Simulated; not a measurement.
## Property card for MgTe

These are results of DFT PBE, scalar-relativistic, plane waves, PAW, not measurements.

Settings: cutoff 420 eV, Γ-centred mesh 16×16×16 on the computed 2-atom cell, Gaussian smearing of 0.10 eV; no spin polarisation.

The structure is relaxed at this level of theory with its symmetry kept, and needn't be the ground state of this composition.

```
Mg Te
1.0
     3.71589    0.00000    0.00000
     0.00000    3.71589    0.00000
     0.00000    0.00000    3.71589
Mg Te
1 1
Direct
  0.00000 0.00000 0.00000
  0.50000 0.50000 0.50000
```

Problem. Formation energy from the elements' standard states (uncorrected)?

Solution. -0.344 eV/atom.

Problem. Kohn–Sham band gap?

Solution. none (metal).

Problem. Density of states at the Fermi level?

Solution. 1.1 states/eV per cell.

Problem. Orbital (Löwdin) character within 0.5 eV of the Fermi level?

Solution. Te 5p 65 %, Mg 3s 25 %, unprojected 10 %.

Problem. Bader charge by site (e)?

Solution. Mg (1 in the cell) 1.49, Te (1 in the cell) -1.49.

Spin-orbit coupling is left out, which matters for the bands of heavy elements.

Another cell of MgTe relaxed alike, in Cmcm, lies 0.41 eV/atom lower, so this cell isn't the stable form at this level.

The cell was found from a structure generator's guess, not taken from experiment. Löwdin shares on free-atom orbitals overweight diffuse shells.

Wall times, where recorded: PBE single point (2 atoms), 27 s; PBE cell relaxation (2 runs, 2 to 4 atoms), 30 s to 2.6 min each. They ran on one thread of Arm Neoverse V2. Launch command: `dft run input.yaml --threads 1 --pin off --max-ram 2560MiB --backend cpu --events-out ev --progress --plain --runs-dir out`. This isn't a like-for-like benchmark. The hosts were shared, and the program was a development build.
